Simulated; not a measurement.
# Structure relaxation of ScTlAs

These are results of an electronic-structure code, DFT PBE, scalar-relativistic, plane waves, PAW, not measurements. Cutoff 420 eV, Γ-centred k mesh, Gaussian smearing, no spin polarisation in the final step.

ScTlAs was placed on the matlockite structure type (P4/nmm, No. 129), with Tl in place of Pb, Sc in place of Cl, As in place of F, at a guessed volume.

```
CELL_PARAMETERS angstrom
4.16451 0.00000 0.00000
0.00000 4.16451 0.00000
0.00000 0.00000 7.32902
ATOMIC_POSITIONS crystal
Sc 0.50000 0.00000 0.64850
Sc 0.00000 0.50000 0.35150
Tl 0.50000 0.00000 0.20550
Tl 0.00000 0.50000 0.79450
As 0.00000 0.00000 0.00000
As 0.50000 0.50000 0.00000
```

Steps on the 4×4×4 mesh (6 atoms). 12 of 19 steps are shown, and the free energy counts from the last. Trial steps that were taken back and renewals of the plane-wave basis can be among the rows.

```csv
step,ΔF (meV/atom),V (Å³/atom),P (GPa),largest force component (eV/Å)
1,1054.3,21.18,19.90,5.552
3,493.5,23.08,2.86,1.292
4,380.3,23.32,0.38,0.881
6,235.0,22.98,0.52,0.632
8,134.3,23.20,0.33,0.253
9,95.3,23.20,1.42,0.294
11,21.0,23.09,0.68,0.259
12,16.2,22.80,0.01,0.299
14,12.1,22.84,0.09,0.083
16,2.5,22.91,0.56,0.013
17,0.2,23.07,0.03,0.042
19,0.0,23.09,0.05,0.011
```

A final relaxation ran on a 10×10×4 mesh. The relaxed crystal, P4/nmm (No. 129):

```
Sc Tl As
1.0
     3.90625    0.00000    0.00000
     0.00000    3.90625    0.00000
     0.00000    0.00000    9.13368
Sc Tl As
2 2 2
Direct
  0.50000 0.00000 0.78343
  0.00000 0.50000 0.21657
  0.50000 0.00000 0.40343
  0.00000 0.50000 0.59657
  0.00000 0.00000 0.00000
  0.50000 0.50000 0.00000
```

```json
{
  "Volume per atom": "23.23 Å³",
  "Density": "7.73 g/cm³",
  "Energy over the elements": "-0.43 eV/atom",
  "Gap on the 10×10×4 mesh": "0 eV (a metal)"
}
```

The zero of energy is the elements' standard structures at the same level; no fitted shifts are applied.

The final run used a 10×10×4 mesh on its 6-atom cell and 0.10 eV smearing. For metals, differences of a few meV/atom aren't resolved. Spin–orbit coupling is left out.

Symmetry constrained the relaxation, so the result can be a saddle point.

Cost: 3 runs of about 5.7 core-minutes in all, on Arm Neoverse V1 (shared hosts).